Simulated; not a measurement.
# K, diamond: geometry optimisation

The calculation used an electronic-structure code, DFT, PBEsol, plane waves (420 eV) with PAW, scalar-relativistic. The PAW files were generated under PBE, with cores re-solved for the functional.

k-point mesh 6×6×6, Fermi-Dirac smearing 0.1 eV, no spin polarisation. Cell and atoms relax.

Starting structure:

```
K
1.0
     0.00000    4.58340    4.58340
     4.58340    0.00000    4.58340
     4.58340    4.58340    0.00000
K
2
Cartesian
  1.1458 1.1458 1.1458
  8.0209 8.0209 8.0209
```

**Question.** What cell does the relaxation end in?

**Answer.** Fd-3m with a = 9.427 Å; 104.74 Å³ per atom against 96.29 at the start (8.8 %).

**Question.** How much energy does the relaxation gain?

**Answer.** 3.9 meV per atom.

Run time: the PBEsol relaxation behind this (2 atoms in its input) took 3.4 s of wall time on 2 threads of Arm Neoverse V2. The host was shared with other jobs. The program was a development build.
